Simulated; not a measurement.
All numbers below come from DFT PBE, scalar-relativistic, plane waves, PAW. Several structures of Al2Ga3Sb3 from a search were relaxed, and the powder pattern of one of them was computed from 10° to 70° in 2θ (λ = 1.5406 Å).

Cu Kα1 powder pattern (kinematic, no thermal factors).
2θ (°) (relative intensity): 14.28 (1), 21.49 (6), 25.56 (21), 28.49 (100), 28.79 (9), 32.83 (79), 38.16 (16), 43.16 (65), 44.21 (29), 48.70 (4), 50.82 (25), 50.83 (3), 52.52 (18), 52.70 (10), 55.26 (18), 58.95 (4), 59.62 (8), 63.50 (10), 68.82 (10), 68.83 (3)

Question: Which structure gives it?
A.

Space group P-3m1 (No. 164). a = 4.189 Å, b = 4.189 Å, c = 12.396 Å, α = 90.00°, β = 90.00°, γ = 120.00°
```json
{"atom": "Al", "site": "2d", "symmetry": "3m.", "x": "0.3333", "y": "0.6667", "z": "0.1266"}
{"atom": "Ga", "site": "2d", "symmetry": "3m.", "x": "0.3333", "y": "0.6667", "z": "0.3809"}
{"atom": "Ga", "site": "1b", "symmetry": "-3m.", "x": "0.0000", "y": "0.0000", "z": "0.5000"}
{"atom": "Sb", "site": "2d", "symmetry": "3m.", "x": "0.6667", "y": "0.3333", "z": "0.2580"}
{"atom": "Sb", "site": "1a", "symmetry": "-3m.", "x": "0.0000", "y": "0.0000", "z": "0.0000"}
```

B.

Space group P3m1 (No. 156). a = 4.400 Å, b = 4.400 Å, c = 13.346 Å, α = 90.00°, β = 90.00°, γ = 120.00°
| atom | site | symmetry | x | y | z |
| --- | --- | --- | --- | --- | --- |
| Al | 1a | 3m. | 0.0000 | 0.0000 | 0.1820 |
| Al | 1b | 3m. | 0.3333 | 0.6667 | 0.4515 |
| Ga | 1c | 3m. | 0.6667 | 0.3333 | 0.7274 |
| Ga | 1a | 3m. | 0.0000 | 0.0000 | 0.7535 |
| Ga | 1b | 3m. | 0.3333 | 0.6667 | 0.8948 |
| Sb | 1b | 3m. | 0.3333 | 0.6667 | 0.2480 |
| Sb | 1c | 3m. | 0.6667 | 0.3333 | 0.5200 |
| Sb | 1a | 3m. | 0.0000 | 0.0000 | 0.9779 |

C.

Space group P-62m (No. 189). a = 7.766 Å, b = 7.766 Å, c = 3.505 Å, α = 90.00°, β = 90.00°, γ = 120.00°
| atom | site | symmetry | x | y | z |
| --- | --- | --- | --- | --- | --- |
| Al | 2c | -6.. | 0.3333 | 0.6667 | 0.0000 |
| Ga | 3f | m2m | 0.7804 | 0.0000 | 0.0000 |
| Sb | 3g | m2m | 0.4037 | 0.0000 | 0.5000 |

Answer: A. Its strongest line, at 2θ = 28.49°, has d = λ/(2 sin θ) = 3.131 Å and is the (1 0 2) reflection of the conventional P-3m1 cell with a = 4.189 Å, c = 12.396 Å. The others have their strongest lines at 24.3° (P3m1); 34.4° (P-62m). In energy it lies 44 meV/atom above the lowest of those shown.

These are computed cells and needn't be stable.

Timing: 3 of the runs behind this (PBE cell relaxation; inputs of 8 atoms) took 4.9 to 11 min of wall time each, on one thread of Arm Neoverse V2. Launch command: `dft run input.yaml --threads 1 --pin off --max-ram 2560MiB --backend cpu --events-out ev --progress --plain --runs-dir out`. The hosts were shared, so the times are rough. The program was a development build.
